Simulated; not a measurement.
What a trial cell of CsMoPd relaxes into

All numbers below come from DFT PBE, scalar-relativistic, plane waves, PAW. Cutoff 420 eV, Γ-centred k mesh, Gaussian smearing, no spin polarisation in the final step.

CsMoPd was placed on the matlockite structure type (P4/nmm, No. 129), with Cs in place of Pb, Mo in place of Cl, Pd in place of F, at a guessed volume.

```
Cs Mo Pd
1.0
     4.26700    0.00000    0.00000
     0.00000    4.26700    0.00000
     0.00000    0.00000    7.50940
Cs Mo Pd
2 2 2
Direct
  0.50000 0.00000 0.20550
  0.00000 0.50000 0.79450
  0.50000 0.00000 0.64850
  0.00000 0.50000 0.35150
  0.00000 0.00000 0.00000
  0.50000 0.50000 0.00000
```

Cell and atoms relax at zero pressure; the relaxation can't lower the symmetry of the start. After a coarse first stage the cell is made exact in the group found at 0.06 Å.

Energies over the elements count from the elements' standard structures at the same level, with no empirical corrections.

(1) Describe the relaxed structure.

(2) What are its volume, energy, density and gap?

## Answers

(1) It keeps P4/nmm (No. 129), but not the shape of the type it started on. Conventional cell: a = 3.612 Å, c = 13.304 Å. Around Cs lie 4 Pd at 3.52 Å, 4 Cs at 3.61 Å, 1 Mo at 3.76 Å and 4 Mo at 4.33 Å (next Pd at 5.04 Å); Mo is coordinated by 4 Mo at 2.57 Å; around Pd lie 4 Pd at 2.55 Å.

```xyz
6
Lattice="3.6118 0.0000 0.0000 0.0000 3.6118 0.0000 0.0000 0.0000 13.3039" Properties=species:S:1:pos:R:3 pbc="T T T"
Cs    1.8059    0.0000    3.0240
Cs    0.0000    1.8059   10.2799
Mo    1.8059    0.0000    6.7802
Mo    0.0000    1.8059    6.5238
Pd    0.0000    0.0000    0.0000
Pd    1.8059    1.8059    0.0000
```

(2) The volume per atom is 28.93 Å³. The density is 6.42 g/cm³ and the energy over the elements is 0.78 eV/atom. The gap on the 10×10×4 mesh is 0 eV (a metal).

The final run used a 10×10×4 mesh on its 6-atom cell and 0.10 eV smearing. For metals, differences of a few meV/atom aren't resolved. A structure relaxed within its symmetry needn't be a true minimum.

Cost: 4 runs of about 3.2 core-minutes in all, on AMD EPYC 9R45 (Zen 5) (shared hosts).